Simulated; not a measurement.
An added Sb started as a split pair with an Sb atom in zincblende GaSb, 65 atoms, charge −1

Level of theory: DFT, PBEsol, PAW, plane waves.

Command:

```sh
dft run in.yaml --threads 8 --pin off --max-ram 118750MiB --runs-dir r --events-out ev --progress --plain --backend cuda --devices 0, --max-vram 170GiB
```

The input less its lattice and atoms:

```yaml
crystal:
  symmetry: { detect: false }
kpoints:
  mp_grid: { grid: [1, 1, 1], shift: [0.25, 0.25, 0.25] }
hamiltonian:
  xc: pbesol
total_charge: -1
scf:
  occupations: { method: fermi_dirac, width: 0.01 }
relax:
  f_tol: 0.03
  max_steps: 80
  escape_saddle: false
  adjacent_minimum: "off"
output:
  forces: true
  eigenvalues: true
  populations: true
  charged_corrections: { epsilon: 15.7 }
```

Start:

```xyz
65
Lattice="12.2268 0.0000 0.0000 0.0000 12.2268 0.0000 0.0000 0.0000 12.2268" Properties=species:S:1:pos:R:3 pbc="T T T"
Ga   12.1955   12.2233    0.0350
Ga    0.0025   12.2155    6.1186
Ga   12.2199    6.1377    0.0066
Ga    0.0143    6.1253    6.0733
Ga    6.0830   12.2083    0.0453
Ga    6.1195   12.2042    6.1327
Ga    6.1438    6.1249   12.2151
Ga    6.1283    6.0905    6.1068
Ga    3.0581    3.0494   12.2081
Ga    3.0948    3.0293    6.1411
Ga    3.0801    9.1677   12.2076
Ga    3.0785    9.1746    6.1077
Ga    9.1572    3.0329   12.2080
Ga    9.1599    3.0689    6.0851
Ga    9.1494    9.1794    0.0184
Ga    9.1623    9.1575    6.1359
Ga    3.0612   12.2252    3.0200
Ga    3.0204    0.0126    9.1774
Ga    3.0898    6.1128    3.0312
Ga    3.0615    6.1132    9.1949
Ga    9.1643   12.2213    3.0516
Ga    9.1718   12.2181    9.1780
Ga    9.1897    6.0932    3.0641
Ga    9.1544    6.1048    9.1713
Ga   12.2223    3.0649    3.0498
Ga    0.0296    3.0163    9.1978
Ga   12.2010    9.1867    3.0673
Ga   12.2250    9.1558    9.1329
Ga    6.1273    3.0763    3.0799
Ga    6.1152    3.0080    9.1311
Ga    6.1262    9.1598    3.0561
Ga    6.1078    9.1730    9.1349
Sb    1.5090    1.5148    1.5460
Sb    1.4997    1.5150    7.6701
Sb    1.4956    7.6482    1.5487
Sb    1.5404    7.6136    7.6493
Sb    7.6718    1.5244    1.5155
Sb    7.6835    1.5044    7.6375
Sb    7.6262    7.6130    1.5209
Sb    6.5867    6.5702    7.6179
Sb    4.6208    4.5855    1.5315
Sb    4.5873    4.5458    7.6461
Sb    4.5879   10.7251    1.5714
Sb    4.5799   10.6780    7.6183
Sb   10.7321    4.5972    1.5252
Sb   10.6861    4.5773    7.6560
Sb   10.6983   10.6857    1.5324
Sb   10.7355   10.6997    7.6659
Sb    4.6127    1.4859    4.5743
Sb    4.5977    1.5070   10.6713
Sb    4.6096    7.6776    4.5786
Sb    4.6002    7.6432   10.6904
Sb   10.7350    1.5343    4.5916
Sb   10.7123    1.4979   10.6957
Sb   10.7043    7.6154    4.6079
Sb   10.6608    7.6298   10.7287
Sb    1.5432    4.5995    4.6000
Sb    1.5216    4.5986   10.7091
Sb    1.5231   10.6935    4.6052
Sb    1.4894   10.7253   10.6726
Sb    7.6730    4.6246    4.6130
Sb    7.6478    4.5761   10.7273
Sb    7.6505   10.7127    4.6040
Sb    7.6408   10.6888   10.7054
Sb    8.7065    8.7292    7.6935
```

Steps:

| step | energy less the first (eV) | largest force component (eV/Å) |
| --- | --- | --- |
| start | 0.000 | 44.966 |
| 1 | -18.460 | 12.158 |
| 2 | -22.630 | 3.727 |
| 3 | -23.481 | 1.513 |
| 4 | -23.676 | 0.379 |
| 5 | -23.707 | 0.328 |
| 6 | -23.774 | 0.356 |
| 7 | -23.852 | 0.352 |
| 8 | -23.921 | 0.119 |
| 9 | -23.925 | 0.109 |
| 10 | -23.931 | 0.019 |

A structure on the way, about -22.63 eV from the start:

```
Ga Sb
1.0
    12.22679    0.00000    0.00000
     0.00000   12.22679    0.00000
     0.00000    0.00000   12.22679
Ga Sb
32 33
Direct
  0.99831 0.99939 0.00198
  0.00137 0.00051 0.49963
  0.99953 0.50169 0.00101
  0.00083 0.49985 0.49872
  0.49845 0.99910 0.00312
  0.50066 0.99829 0.50165
  0.50141 0.49999 0.99911
  0.49312 0.49125 0.48094
  0.25039 0.24940 0.99879
  0.25083 0.24665 0.50082
  0.25025 0.74944 0.99945
  0.25096 0.74973 0.50004
  0.74911 0.24829 0.99958
  0.75031 0.25055 0.49908
  0.74866 0.75048 0.00115
  0.75675 0.75595 0.48224
  0.24970 0.99972 0.24834
  0.24769 0.00034 0.75036
  0.25137 0.50014 0.24791
  0.25090 0.49914 0.75142
  0.74958 0.00043 0.24920
  0.75070 0.99873 0.75066
  0.75197 0.49863 0.24916
  0.74803 0.49946 0.74818
  0.00020 0.25089 0.24991
  0.00146 0.24807 0.75165
  0.99902 0.75027 0.25031
  0.99981 0.74868 0.74827
  0.50157 0.25042 0.25080
  0.50052 0.24720 0.74790
  0.50112 0.75005 0.24937
  0.50038 0.74943 0.74576
  0.12427 0.12473 0.12542
  0.12402 0.12455 0.62668
  0.12407 0.62629 0.12617
  0.12610 0.62334 0.62525
  0.62662 0.12517 0.12497
  0.62771 0.12339 0.62447
  0.62455 0.62343 0.12505
  0.54433 0.54292 0.65361
  0.37708 0.37480 0.12482
  0.37152 0.36889 0.62334
  0.37470 0.87584 0.12709
  0.37410 0.87447 0.62397
  0.87695 0.37469 0.12429
  0.87518 0.37449 0.62547
  0.87441 0.87413 0.12572
  0.88091 0.87882 0.62406
  0.37688 0.12253 0.37437
  0.37586 0.12330 0.87409
  0.37533 0.62763 0.37203
  0.37553 0.62577 0.87561
  0.87680 0.12555 0.37498
  0.87538 0.12353 0.87558
  0.87723 0.62366 0.37363
  0.87309 0.62430 0.87651
  0.12689 0.37543 0.37548
  0.12442 0.37603 0.87644
  0.12536 0.87489 0.37570
  0.12299 0.87552 0.87456
  0.62810 0.37567 0.37372
  0.62548 0.37293 0.87691
  0.62574 0.87743 0.37344
  0.62359 0.87493 0.87641
  0.70592 0.70836 0.65548
```

End:

```
Ga Sb
1.0
    12.22679    0.00000    0.00000
     0.00000   12.22679    0.00000
     0.00000    0.00000   12.22679
Ga Sb
32 33
Direct
  0.00113 0.99821 0.99816
  0.00579 0.00549 0.49478
  0.99693 0.50457 0.99366
  0.00356 0.50193 0.49736
  0.49680 0.00929 0.01137
  0.50116 0.00443 0.49763
  0.50307 0.49987 0.99579
  0.49485 0.48952 0.49122
  0.25005 0.25119 0.99979
  0.24091 0.24060 0.49496
  0.25082 0.74092 0.99424
  0.25106 0.75037 0.49997
  0.75136 0.23667 0.01198
  0.75063 0.24791 0.49787
  0.74805 0.74987 0.99604
  0.75685 0.75755 0.48671
  0.25042 0.99746 0.24640
  0.24579 0.00033 0.75320
  0.25085 0.50046 0.24987
  0.25306 0.49635 0.74500
  0.75163 0.99479 0.25034
  0.75272 0.00042 0.74872
  0.75217 0.49969 0.24567
  0.75898 0.46679 0.75641
  0.99927 0.25073 0.24598
  0.00383 0.24976 0.75236
  0.00249 0.75003 0.24660
  0.99722 0.75220 0.74429
  0.49811 0.25528 0.25151
  0.49637 0.25120 0.74820
  0.49878 0.75114 0.24652
  0.49429 0.78065 0.75580
  0.12524 0.12435 0.12337
  0.12367 0.12339 0.62874
  0.12516 0.62308 0.12381
  0.12637 0.62554 0.62499
  0.62445 0.12433 0.13856
  0.62559 0.12631 0.62577
  0.62508 0.62528 0.12354
  0.56842 0.52523 0.68560
  0.37566 0.37855 0.12289
  0.36429 0.36342 0.61386
  0.37160 0.87218 0.12063
  0.36886 0.88629 0.62119
  0.87687 0.37579 0.12053
  0.88534 0.36722 0.61846
  0.87543 0.87272 0.12183
  0.88216 0.88381 0.61628
  0.37374 0.12501 0.37088
  0.37423 0.12538 0.87633
  0.37685 0.62666 0.37453
  0.38200 0.62560 0.86465
  0.87617 0.12502 0.37121
  0.87637 0.12490 0.87593
  0.87784 0.62473 0.37032
  0.86782 0.62379 0.86443
  0.12452 0.37408 0.37196
  0.12694 0.37831 0.87565
  0.12672 0.87483 0.37342
  0.12380 0.87019 0.87508
  0.62910 0.37528 0.37149
  0.62693 0.35710 0.88942
  0.62305 0.87643 0.37197
  0.62481 0.89181 0.88836
  0.68202 0.71731 0.67777
```

The run converged.

Time: 12 s of wall time on one NVIDIA GB200 with 8 processor threads, on a host shared with other runs; peak host memory 2.2 GiB.

Q: How much energy did the relaxation gain, and which atom moved most?

A: 23.93 eV in 10 steps, from a start with small random displacements (neighbours that lie too close to an added atom are first pushed off); atom 40 (Sb) moved 0.86 Å, the median atom 0.06 Å (drift of the whole cell removed).

The one k point has no symmetry partners, which can distort the end along one axis.
